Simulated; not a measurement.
Method: DFT PBE, scalar-relativistic, plane waves, PAW. All cells share a 420 eV cutoff and Γ-centred k meshes spaced at most about 0.3 Å⁻¹ (about 0.25 or finer for metals, 2π included). No spin polarisation.

These are static total energies at zero pressure.

Two relaxed structures of Sn4F:

1.

```
CELL_PARAMETERS angstrom
5.06901 0.00000 0.00000
0.00000 9.28632 0.00000
-0.05731 0.00000 5.49387
ATOMIC_POSITIONS crystal
Sn 0.55173 0.84545 0.77559
Sn 0.44827 0.34546 0.72441
Sn 0.94634 0.13757 0.84208
Sn 0.05366 0.63757 0.65792
Sn 0.05366 0.86243 0.15792
Sn 0.94634 0.36243 0.34208
Sn 0.55173 0.65455 0.27559
Sn 0.44827 0.15454 0.22441
F 0.00000 0.00000 0.50000
F 0.00000 0.50000 0.00000
```

2.

```
CELL_PARAMETERS angstrom
5.01546 0.00000 0.00000
0.00000 5.01546 0.00000
0.00000 0.00000 6.72588
ATOMIC_POSITIONS crystal
Sn 0.00000 0.50000 0.00000
Sn 0.50000 0.00000 0.00000
Sn 0.00000 0.00000 0.27303
Sn 0.00000 0.00000 0.72697
F 0.50000 0.50000 0.00000
```

Task: Which is lower in energy, and by how much?

Result: Cell 1 is lower, by 58 meV/atom. Cell 1 has space group P2_1/c (No. 14), 25.9 Å³/atom and no gap on its mesh; cell 2 has space group P4/mmm (No. 123), 33.8 Å³/atom and no gap. Counting Sn atoms around F (those within 1.25 times the shortest such distance or 1.15 times the sum of covalent radii, 1.27 where that leaves under three; the shortest distance is added where it exceeds 1.18 times the sum of covalent radii), cell 1 has F 2 and cell 2 has F 4 from 2.5 Å. The denser one is the lower, and pressure would at first widen the difference. Origin: cell 1, invented, then shaken at random and relaxed again; cell 2, invented.

Cells relaxed within their symmetry can be saddle points.
